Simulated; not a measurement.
Surface calculation: fcc Al (100), 3 layers

The slab is cut from the fcc crystal, the stable phase, as relaxed on PAW files (16.50 Å³/atom), with 16 Å of vacuum and a dipole correction:

```yaml
crystal:
  lattice:
    - [2.85749, 0.00000, 0.00000]
    - [0.00000, 2.85749, 0.00000]
    - [0.00000, 0.00000, 20.04110]
  atoms:
    - { symbol: Al, position: [0.00000, 0.00000, 0.39918] }
    - { symbol: Al, position: [0.50000, 0.50000, 0.50000] }
    - { symbol: Al, position: [0.00000, 0.00000, 0.60082] }
```

Computed with an electronic-structure code; functional PBE, scalar-relativistic. Settings: a Γ-centred 14×14×1 k mesh, Fermi–Dirac smearing of 0.08 eV, no spin polarisation. Methods: LAPW: all electrons, basis error target 1 meV/atom; PAW: frozen-core files, cutoff 420 eV.

The bulk energy comes from a cell in the slab's orientation on a 14×14×10 mesh. The surface energy is (E(slab) − N·E(bulk))/2A at zero smearing, the mean of both faces; thin slabs carry quantum-size effects.

Q: As cut, the LAPW slab lies 0.961 eV above 3 atoms of bulk. What surface energy is that?

A: Over two faces of 8.17 Å² it is 58.9 meV/Å², and times 16.02 J/m² per eV/Å² that gives γ = 0.943 J/m².

Q: What do relaxation and the other method give, and what work function comes out?

A: 

```tsv
method	γ as cut (J/m²)	γ relaxed (J/m²)	Φ as cut (eV)	Φ relaxed (eV)
LAPW	0.943	0.927	4.46	4.41
PAW	0.944	0.928	4.46	4.41
```

Q: How do the spacings between the planes relax?

A: From the bottom face up: d12 +3.4 % of 2.021 Å, d23 +3.4 % of 2.021 Å.

Q: What changes if the images along the normal are cut off in place of the dipole correction?

A: LAPW then gives: no gap, work function 4.41 eV; PAW: no gap, work function 4.41 eV.

Q: A 2p core hole is made on one atom of each kind in every 1×1 cell (PAW hole dataset, neutral cell, valence without spin). What does it cost by layer?

A: layer 1 72.99 eV, layer 2 72.97 eV. Shifts between layers mean more than the absolute values, and a whole layer of holes screens otherwise than one hole.

Q: In the relaxed 1×1 cell, replace the outer, then the middle Al by Si, which changes a whole layer. What shift does this Z+1 picture give?

A: E(outer) − E(middle) = -0.01 eV by LAPW and -0.01 eV by PAW; a positive value puts the surface line at higher binding energy.

Run times: 13 timed runs behind this (inputs of 2 to 3 atoms) needed 2.2 to 20 s of wall time each (median 9.5 s), on one thread of Intel Xeon Platinum 8488C (Sapphire Rapids). Launch command: `dft run input.yaml --threads 1 --pin off --max-ram 3584MiB --backend cpu --events-out ev --progress --plain --runs-dir out`. The hosts were shared with other jobs. The program was a development build.
